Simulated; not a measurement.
## A free-standing layer: Ti$_{2}$S (1H layer)

A guessed layer is relaxed in its plane on PAW files, symmetry kept. The start:

```
S Ti
1.0
     3.44500    0.00000    0.00000
    -1.72250    2.98346    0.00000
     0.00000    0.00000   22.00000
S Ti
1 2
Direct
  0.00000 0.00000 0.50000
  0.33333 0.66667 0.57709
  0.33333 0.66667 0.42291
```

Level of theory: DFT with r²SCAN, scalar-relativistic, in the program; a Γ-centred 12×12×1 k mesh, Fermi–Dirac smearing of 0.03 eV, no spin polarisation. LAPW: all electrons, basis error target 1 meV/atom; PAW: frozen-core files, cutoff 500 eV.

The relaxation takes a 12×12×1 mesh and no images along the normal. Single points take 16 Å of vacuum and a dipole correction. Whether the layer is stable against distortions or other structures wasn't tested.

The PAW files were made under PBE.

(1) What geometry does it relax to?

(2) What are its gap and its levels against the vacuum?

(3) How does its energy compare with the elements (S S6 rings, Ti hcp)?

(4) A field of 0.1 V/Å is applied along the normal, atoms held. What follows?

(5) Both vectors of the plane are scaled by 0.95, heights and fractions held. What does LAPW give?

(6) Both vectors of the plane are scaled by 1.1, heights and fractions held. What does LAPW give?

Results:

(1) a = 3.131 Å, 3.129 Å between the outer atoms, shortest distance 2.391 Å. LAPW, relaxing on from there, ends at a = 3.131 Å. The cell:
```yaml
crystal:
  lattice:
    - [3.13060, 0.00000, 0.00000]
    - [-1.56530, 2.71118, 0.00000]
    - [0.00000, 0.00000, 19.12910]
  atoms:
    - { symbol: S, position: [0.00000, 0.00000, 0.50000] }
    - { symbol: Ti, position: [0.33333, 0.66667, 0.58179] }
    - { symbol: Ti, position: [0.33333, 0.66667, 0.41821] }
```

(2) LAPW: no gap, work function 4.43 eV. PAW: no gap, work function 4.43 eV.

(3) It lies at -0.207 eV/atom by LAPW and -0.208 eV/atom by PAW. The functional lacks long-range dispersion, which matters for the layered or molecular reference states. S6 rings stand in for α-S8.

(4) LAPW finds an induced dipole of 0.0351 e·Å a cell (PAW 0.0351), that is 7.48 Å for 4πα over the area, against 3.13 Å between the outer atoms; the gap is zero (PAW zero).

(5) The energy rises by 82.3 meV/atom, the mean stress in the plane is 10.5 N/m (positive in compression), and the sheet is: no gap, work function 4.58 eV. Read as harmonic, ΔE/(A·ε²) = C11 + C12 ≈ 190 N/m with the atoms clamped, a rough figure, since a strain of this size isn't harmonic.

(6) The energy rises by 227.8 meV/atom, the mean stress in the plane is -10.4 N/m (positive in compression), and the sheet is: gap 0.04 eV, valence top 4.16 eV below the vacuum level. Read as harmonic, ΔE/(A·ε²) = C11 + C12 ≈ 130 N/m with the atoms clamped, a rough figure, since a strain of this size isn't harmonic.

Cost: 10 timed runs behind this (inputs of 3 atoms) took 14 s to 1.9 min of wall time each (median 36 s), on one thread of Intel Xeon 6975P-C (Granite Rapids). Launch command: `dft run input.yaml --threads 1 --pin off --max-ram 3584MiB --backend cpu --events-out ev --progress --plain --runs-dir out`. The hosts were shared, so the times are rough. The program was a development build.
